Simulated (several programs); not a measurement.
## What each method gives for SrClI (Janus 1T monolayer)

SrClI (Janus 1T monolayer), relaxed with r2SCAN in the unnamed code, was computed with several methods. The sheet's in-plane cell has a = 4.591 Å, b = 4.591 Å (γ = 120.0°), and its outermost atoms lie 3.20 Å apart along the normal. Around Sr lie 3 Cl at 2.95 Å and 3 I at 3.27 Å; around Cl lie 3 Sr at 2.95 Å; around I lie 3 Sr at 3.27 Å. (Calculated; spin-unpolarised; the phase may be known or hypothetical.)

```
Sr Cl I
1.0
     4.59124    0.00000    0.00000
    -2.29562    3.97613    0.00000
     0.00000    0.00000   31.15583
Sr Cl I
1 1 1
Cartesian
  0.0000 0.0000 9.2077
  0.0000 2.6508 10.4966
  2.2956 1.3254 7.2957
```
Periodic in the plane only; c spans the vacuum.

Gaps and times are for a single point on this cell. Times are rough, from shared hosts (Arm Neoverse V1; Arm Neoverse V2), and each method has its own mesh and cell size. PM6 (MOPAC), PM7 (MOPAC), GFN1-xTB (tblite), GFN2-xTB (tblite) treat a cluster of cells at its zone centre, which samples few k points: where these miss a band edge, the gap comes out too large for that reason alone. Gaps from k meshes are read at a limited set of points (mesh, symmetry points, PBE's band edges), so each method's own least gap may be somewhat smaller. xTB and the PM methods were fitted mostly to molecules, and can miss a solid's gap by electronvolts. Minimal bases can be far off for gaps. Times of the plane-wave rungs are withheld (a dash), since they come from other jobs, hosts and meshes; the meshes of hybrids and Hartree-Fock don't converge their gaps to the digits shown. GLLB-SC's gap includes the derivative discontinuity. d marks a direct gap, i an indirect one (no mark: not told apart).

| method | kind | gap (eV) | atoms computed | processor time |
| --- | --- | --- | --- | --- |
| PM6 (MOPAC) | semi-empirical | 8.92 | cluster | – |
| PM7 (MOPAC) | semi-empirical | 8.22 | cluster | – |
| GFN1-xTB (tblite) | tight binding | 4.35 | cluster | – |
| GFN2-xTB (tblite) | tight binding | 4.48 | cluster | – |
| light PBE (260 eV, its own mesh) | light plane-wave | 4.38 d | 3 | 4.2 s |
| LDA | semilocal | 4.16 d | 3 | – |
| PBE/single zeta (GPAW) | small basis | 4.54 d | 3 | – |
| PBE | semilocal | 4.40 d | 3 | – |
| r2SCAN | semilocal | 5.01 i | 3 | – |
| PBE+SOC | semilocal | 4.09 d | 3 | – |
| GLLB-SC (GPAW) | model potential | 7.76 | 3 | – |
| r2SCANh | hybrid | 5.64 d | 3 | – |
| PBE0 | hybrid | 6.07 d | 3 | – |
| HSE06 | hybrid | 5.37 d | 3 | – |

Against HSE06 (5.37 eV) the nearest gap at the points sampled is that of r2SCANh (+0.27 eV) and the farthest that of PM6 (MOPAC) (+3.55 eV). HSE06 is only a yardstick of convenience: for gaps this wide it usually falls short of measured ones, so a larger value can be the better one.

Only the rows marked +SOC include spin-orbit coupling.
